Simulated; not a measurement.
# Computed Hubbard U of AcClO under several protocols (linear response)

```cif
data_structure
_symmetry_space_group_name_H-M 'P4/nmm:1'
_symmetry_Int_Tables_number 129
_cell_length_a 4.2442
_cell_length_b 4.2442
_cell_length_c 7.0993
_cell_angle_alpha 90.000
_cell_angle_beta 90.000
_cell_angle_gamma 90.000
_cell_volume 127.88
loop_
_atom_site_label
_atom_site_type_symbol
_atom_site_symmetry_multiplicity
_atom_site_Wyckoff_symbol
_atom_site_fract_x
_atom_site_fract_y
_atom_site_fract_z
_atom_site_occupancy
Ac1 Ac 2 c 0.50000 0.00000 0.17893 1
O1 O 2 a 0.00000 0.00000 0.00000 1
Cl1 Cl 2 c 0.50000 0.00000 0.63028 1
```

Plane waves and PAW, scalar-relativistic (no spin–orbit coupling), 6×6×4 k-mesh, space group P4/nmm; spin: none. U acts on the Ac 5f shell and is computed by perturbation theory on the q mesh given, once or until it repeats.

**Question.** Which U does each protocol give?

**Answer.** 
```
functional             mode  start  q mesh                          projectors  cutoff (eV)       U (eV)  occupation in the last response cycle  gap with U
       PBE         one shot  U = 0   2×2×1  all electron orthogonalised atomic          600  Ac 5f: 1.17                                   0.58     4.41 eV
       PBE  self-consistent  U = 0   2×2×1  all electron orthogonalised atomic          600  Ac 5f: 1.09                                   0.54     4.41 eV
    r2SCAN         one shot  U = 0   2×2×1  all electron orthogonalised atomic          600  Ac 5f: 1.15                                   0.56     4.84 eV
       PBE         one shot  U = 0   2×2×1                 all electron atomic          600  Ac 5f: 0.41                                   1.71     4.36 eV
```

U is the difference of the inverse responses of the shell's occupation to a shift of its level, χ0⁻¹ − χ⁻¹. For the run that gives 0.41 eV: 1/(-0.2229) − 1/(-0.2042) = -4.49 + 4.90 = 0.41 eV. χ0 is the response at fixed potentials; the self-consistent χ is smaller in size, because the electrons' repulsion opposes the change. With all else alike, changing the projectors from all electron orthogonalised atomic to all electron atomic moves U by -0.76 eV; changing the functional from PBE to r2SCAN moves U by -0.02 eV; changing the mode from one shot to self-consistent moves U by -0.08 eV. The values for Ac 5f spread over 0.8 eV, so a U holds for its own projectors and protocol alone. Of 5 runs of this kind 1 is left out: 1 repeats the settings of a row above.

Caveats: the cell was built from a structure type's sites at the measured volume; the q mesh wasn't varied.

Run times: 4 timed runs behind this (inputs of 6 atoms) took 34 to 98 s of wall time each, on 8 threads of Arm Neoverse V2. Launch command: `dft run input.yaml --threads 8 --pin off --max-ram 12288MiB --backend cpu --events-out ev --progress --plain --runs-dir out`. The hosts were shared, and the program was a development build.
